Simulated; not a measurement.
Computed with an electronic-structure code, DFT PBE, scalar-relativistic, plane waves, PAW, and for the lanthanide a 4f-in-core norm-conserving potential. Settings: cutoff 690 eV, Γ-centred meshes spaced at most about 0.3 Å⁻¹, and about 0.25 Å⁻¹ or finer for metals (2π included), Gaussian smearing. No spin polarisation in the final relaxations.

Temperature and zero-point effects are left out.

Two forms of HoTe₃ were relaxed alike.

A.

Space group Fm-3m (No. 225). a = 7.680 Å, b = 7.680 Å, c = 7.680 Å, α = 90.00°, β = 90.00°, γ = 90.00°
```
atom  site  symmetry       x       y       z
  Ho    4a      m-3m  0.0000  0.0000  0.0000
  Te    4b      m-3m  0.5000  0.0000  0.0000
  Te    8c      -43m  0.2500  0.2500  0.7500
```

B.

Space group P6_3/mmc (No. 194). a = 6.645 Å, b = 6.645 Å, c = 5.969 Å, α = 90.00°, β = 90.00°, γ = 120.00°
```json
{"atom": "Ho", "site": "2d", "symmetry": "-6m2", "x": "0.3333", "y": "0.6667", "z": "0.7500"}
{"atom": "Te", "site": "6h", "symmetry": "mm2", "x": "0.1740", "y": "0.3480", "z": "0.2500"}
```

Problem. Which form is favoured at zero pressure, and by what margin per atom?

Solution. B is lower, by 110 meV/atom. A has the BiF3 (D0_3) type, space group Fm-3m (No. 225), 28.3 Å³/atom and no gap on its mesh; B has the Ni3Sn (D0_19) type, space group P6_3/mmc (No. 194), 28.5 Å³/atom and no gap. Counting Te atoms around Ho (those within 1.25 times the shortest such distance or 1.15 times the sum of covalent radii, 1.27 where that leaves under three; a plus sign parts nearer from farther groups), A has Ho 8+6 and B has Ho 12. In A, Ho has 8 Te at 3.33 Å and 6 Te at 3.84 Å; Te on a site of symmetry m-3m has 8 Te at 3.33 Å and 6 Ho at 3.84 Å; Te on a site of symmetry -43m is surrounded by 4 Ho at 3.33 Å, 4 Te at 3.33 Å and 6 Te at 3.84 Å. In B, Ho has 12 Te at 3.32–3.50 Å; Te has 2 Te at 3.18 Å, 4 Ho at 3.32–3.50 Å and 6 Te at 3.47–3.59 Å. Both come from invented guesses. A third cell relaxed alike, in Im-3m, lies 51 meV/atom below the lower of the two. The part of the Crystallography Open Database at hand lists HoTe3 in space group No. 63, which no cell shown has.

Spin–orbit coupling, which can matter for Te, is left out. In Fm-3m an odd number of valence electrons (the lanthanide is held trivalent, its 4f shell in the core) allows no gap without spin; another valence of the lanthanide, a larger cell or a magnetic state could open one. Cells relaxed within their symmetry can be saddle points.

The lanthanide is trivalent by construction, without f bands, f moments or other valences.

Time and hardware: 3 of the runs behind this (PBE cell relaxation; inputs of 4 to 8 atoms) took 1.7 to 20 min of wall time each, on one thread of Intel Xeon at 2.5 GHz (Skylake/Cascade Lake). Launch command: `dft run input.yaml --threads 1 --pin off --max-ram 2560MiB --backend cpu --events-out ev --progress --plain --runs-dir out`. The hosts were shared, and the program was a development build.
